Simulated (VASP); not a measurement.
# In: free-energy difference between two settings

In, I4/mmm (no. 139), 8 atoms in the cell. PBE, thermodynamic integration between two settings; PAW potentials In (PBE set).

Temperature (K): 220; Time per coupling point (ps): 1; Difference taken: PBE-D3 less PBE.

## Input

01/INCAR.step1:
```
PREC = Normal
ENCUT = 240
EDIFF = 1e-05
LREAL = .FALSE.
ALGO = Fast
NELMIN = 4
NELM = 100
ISYM = 0
ISMEAR = 1
SIGMA = 0.2
LWAVE = .FALSE.
LCHARG = .FALSE.
IBRION = 0
ISIF = 2
TEBEG = 220
POTIM = 3.0
RANDOM_SEED = 441741 0 0
MDALGO = 2
SMASS = 0
VCAIMAGES = 0.211325
NCORE_IN_IMAGE1 = 2
NSW = 333
IVDW = 11
```

01/INCAR.step2:
```
PREC = Normal
ENCUT = 240
EDIFF = 1e-05
LREAL = .FALSE.
ALGO = Fast
NELMIN = 4
NELM = 100
ISYM = 0
ISMEAR = 1
SIGMA = 0.2
LWAVE = .FALSE.
LCHARG = .FALSE.
IBRION = 0
ISIF = 2
TEBEG = 220
POTIM = 3.0
RANDOM_SEED = 441741 0 0
MDALGO = 2
SMASS = 0
VCAIMAGES = 0.788675
NCORE_IN_IMAGE1 = 2
NSW = 333
IVDW = 11
```

02/INCAR.step1:
```
PREC = Normal
ENCUT = 240
EDIFF = 1e-05
LREAL = .FALSE.
ALGO = Fast
NELMIN = 4
NELM = 100
ISYM = 0
ISMEAR = 1
SIGMA = 0.2
LWAVE = .FALSE.
LCHARG = .FALSE.
IBRION = 0
ISIF = 2
TEBEG = 220
POTIM = 3.0
RANDOM_SEED = 441741 0 0
MDALGO = 2
SMASS = 0
VCAIMAGES = 0.211325
NCORE_IN_IMAGE1 = 2
NSW = 333
```

02/INCAR.step2:
```
PREC = Normal
ENCUT = 240
EDIFF = 1e-05
LREAL = .FALSE.
ALGO = Fast
NELMIN = 4
NELM = 100
ISYM = 0
ISMEAR = 1
SIGMA = 0.2
LWAVE = .FALSE.
LCHARG = .FALSE.
IBRION = 0
ISIF = 2
TEBEG = 220
POTIM = 3.0
RANDOM_SEED = 441741 0 0
MDALGO = 2
SMASS = 0
VCAIMAGES = 0.788675
NCORE_IN_IMAGE1 = 2
NSW = 333
```

INCAR.step1:
```
SYSTEM = In
  PREC = Normal
  ENCUT = 240
  EDIFF = 1E-5
  LREAL = .False.
  ALGO = Fast
  NELMIN = 4
  NELM = 100
  ISYM = 0
  ISMEAR = 1
  SIGMA = 0.2
  LWAVE = .False.
  LCHARG = .False.
  IBRION = 0
  ISIF = 2
  TEBEG = 220
  POTIM = 3.0
  RANDOM_SEED = 441741 0 0
  MDALGO = 2
  SMASS = 0
  VCAIMAGES = 0.211325
  NCORE_IN_IMAGE1 = 2
  NSW = 333
```

INCAR.step2, as INCAR.step1 but for:
```
- VCAIMAGES = 0.211325
+ VCAIMAGES = 0.788675
```

01/KPOINTS:
```
k-points
0
Gamma
  2 2 3
```

02/KPOINTS:
```
k-points
0
Gamma
  2 2 3
```

KPOINTS:
```
k-points
0
Gamma
  2 2 3
```

01/POSCAR:
```
In
1.0
    6.5018800000      0.0000000000      0.0000000000
    0.0000000000      6.5018800000      0.0000000000
    0.0000000000      0.0000000000      4.9474000000
In
8
Direct
    0.0000000000      0.0000000000      0.0000000000
    0.0000000000      0.5000000000      0.0000000000
    0.5000000000      0.0000000000      0.0000000000
    0.5000000000      0.5000000000      0.0000000000
    0.2500000000      0.2500000000      0.5000000000
    0.2500000000      0.7500000000      0.5000000000
    0.7500000000      0.2500000000      0.5000000000
    0.7500000000      0.7500000000      0.5000000000
```

02/POSCAR:
```
In
1.0
    6.5018800000      0.0000000000      0.0000000000
    0.0000000000      6.5018800000      0.0000000000
    0.0000000000      0.0000000000      4.9474000000
In
8
Direct
    0.0000000000      0.0000000000      0.0000000000
    0.0000000000      0.5000000000      0.0000000000
    0.5000000000      0.0000000000      0.0000000000
    0.5000000000      0.5000000000      0.0000000000
    0.2500000000      0.2500000000      0.5000000000
    0.2500000000      0.7500000000      0.5000000000
    0.7500000000      0.2500000000      0.5000000000
    0.7500000000      0.7500000000      0.5000000000
```

Commands (each step's output is kept before the next begins):
```
cat potpaw_PBE.64/In/POTCAR > POTCAR
cp 01/INCAR.step1 01/INCAR
cp 02/INCAR.step1 02/INCAR
cp INCAR.step1 INCAR
mpirun -np 4 vasp_std > vasp.out
cp 01/INCAR.step2 01/INCAR
cp 02/INCAR.step2 02/INCAR
cp INCAR.step2 INCAR
mpirun -np 4 vasp_std > vasp.out
```

## Result

- Free-energy difference (meV/atom): -194.3
- Standard error (meV/atom): 0.1
- Energy difference of the perfect cell (meV/atom): -193.9
- Thermal part (meV/atom): -0.4

Integrand over the coupling parameter:

| Lambda | Weight | Integrand (meV/atom) | Standard error |
|---|---|---|---|
| 0.2113 | 0.5000 | -194.30 | 0.08 |
| 0.7887 | 0.5000 | -194.36 | 0.09 |

Limits: the two settings differ by a nearly constant energy here, so this case hardly tests the sampling.

VASP 6.6.1 took 762 s on 4 cores (Intel Xeon Platinum 8259CL @ 2.50GHz (Skylake/Cascade Lake)), a shared host.
